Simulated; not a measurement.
## A decomposition energy, worked out: CoSi6Ru5

Theory: DFT PBE, scalar-relativistic, plane waves, PAW. Settings: cutoff 420 eV, Γ-centred meshes spaced at most about 0.3 Å⁻¹, and about 0.25 Å⁻¹ or finer for metals (2π included), Gaussian smearing. No spin polarisation.

Formation energies are uncorrected and refer to the elements' standard structures at the same level.

These are static total energies at zero pressure.

A trial structure of CoSi6Ru5 (reached from: Ru/Co ordered on a cell of SiRu; relaxed: space group P4/mmm (No. 123), a = 2.927 Å, c = 17.307 Å) has a formation energy of -0.580 eV/atom. At its composition the lowest mixture among the elements and 13 reference phases computed alike (others may be missing) consists of these:

```tsv
phase	source	ΔE_f (eV/atom)
CoSi (P2_13)	Materials Project	-0.606
SiRu (P2_13)	Materials Project	-0.633
```

**Question.** Write the balanced decomposition and find its energy per atom, per formula unit and per mole of formula units.

**Answer.** Balancing Co, Si and Ru gives CoSi6Ru5 → CoSi + 5 SiRu. The left side holds 12 atoms, and the products take 2/12 (CoSi) and 10/12 (SiRu) of them. The mixture therefore lies at 2/12 × (-0.606) + 10/12 × (-0.633) = -0.629 eV/atom. The reaction energy is -0.629 − (-0.580) = -0.049 eV/atom. Times 12 atoms that is -0.588 eV per CoSi6Ru5, and times 96.485 it is -57 kJ per mole of CoSi6Ru5. Decomposition is downhill, so the trial structure is unstable against this mixture.
